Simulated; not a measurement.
Level of theory: DFT PBE, scalar-relativistic, plane waves, PAW. All cells share a 420 eV cutoff and Γ-centred k meshes spaced about 0.3 Å⁻¹ or finer (0.25 for metals, 2π included). Collinear spin where magnetic atoms keep a moment.

All energies are static (0 K, no zero-point motion).

Two relaxed structures of HfMoO4:

A. (ferromagnetic moments up to 1.3 μB)

```
Hf Mo O
1.0
     3.55998    0.00000    0.00000
     0.00000    3.55998    0.00000
     0.00000    0.00000    5.02116
Hf Mo O
1 1 4
Direct
  0.00000 0.00000 0.00000
  0.50000 0.50000 0.50000
  0.50000 0.00000 0.74552
  0.00000 0.50000 0.25448
  0.50000 0.00000 0.25448
  0.00000 0.50000 0.74552
```

B. (ferromagnetic moments up to 1.2 μB)

```
Hf Mo O
1.0
     3.21300    0.00000    0.00000
    -1.60650    2.78254    0.00000
     0.00000    0.00000   10.87538
Hf Mo O
1 1 4
Direct
  0.00000 0.00000 0.00000
  0.00000 0.00000 0.50000
  0.33333 0.66667 0.90914
  0.66667 0.33333 0.09086
  0.33333 0.66667 0.41667
  0.66667 0.33333 0.58333
```

Question: Which is lower in energy, and by how much?

Answer: A is lower, by 114 meV/atom. A has Hf and Mo ordered on fluorite sites, space group P4/mmm (No. 123), 10.6 Å³/atom and a gap of 0.52 eV on its mesh; B has Hf and Mo ordered on cadmium iodide sites, space group P-3m1 (No. 164), 16.2 Å³/atom and no gap. Counting O atoms around Hf and Mo (those within 1.25 times the shortest such distance or 1.15 times the sum of covalent radii), A has Hf 8, Mo 8 and B has Hf 6, Mo 6. In A, around Hf lie 8 O at 2.19 Å, 8 Mo at 3.56 Å and 4 Hf at 3.56 Å; around Mo lie 8 O at 2.17 Å, 8 Hf at 3.56 Å and 4 Mo at 3.56 Å; O has 2 Mo at 2.17 Å, 2 Hf at 2.19 Å and 6 O at 2.47–2.56 Å. In B, around Hf lie 6 O at 2.10 Å and 6 Hf at 3.21 Å; Mo is surrounded by 6 O at 2.06 Å; around O on its first site lie 3 Hf at 2.10 Å; 1 more site not described. Both come from trial cells of a structure search, whose lowest cell (Cmmm, 12.3 Å³/atom) lies 56 meV/atom below the lower of the two.

Weakly bound directions are ill-defined at this level, which has no dispersion term (P-3m1), and this can change margins and order among such cells. These runs have no spin–orbit coupling, which can matter for Hf. Kohn–Sham gaps at this level usually fall short of measured ones. The magnetic state reached may not be the lowest. Cells relaxed within their symmetry can be saddle points. Some structure types and database cells were kept out of the candidates from the start, so a known form may be missing.

Run times: 3 of the runs behind this (PBE cell relaxation; inputs of 6 atoms) took 2.7 to 5.2 min of wall time each, on one thread of Intel Xeon at 2.5 GHz (Skylake/Cascade Lake). Launch command: `dft run input.yaml --threads 1 --pin off --max-ram 2560MiB --backend cpu --events-out ev --progress --plain --runs-dir out`. The hosts were shared, and the program was a development build.
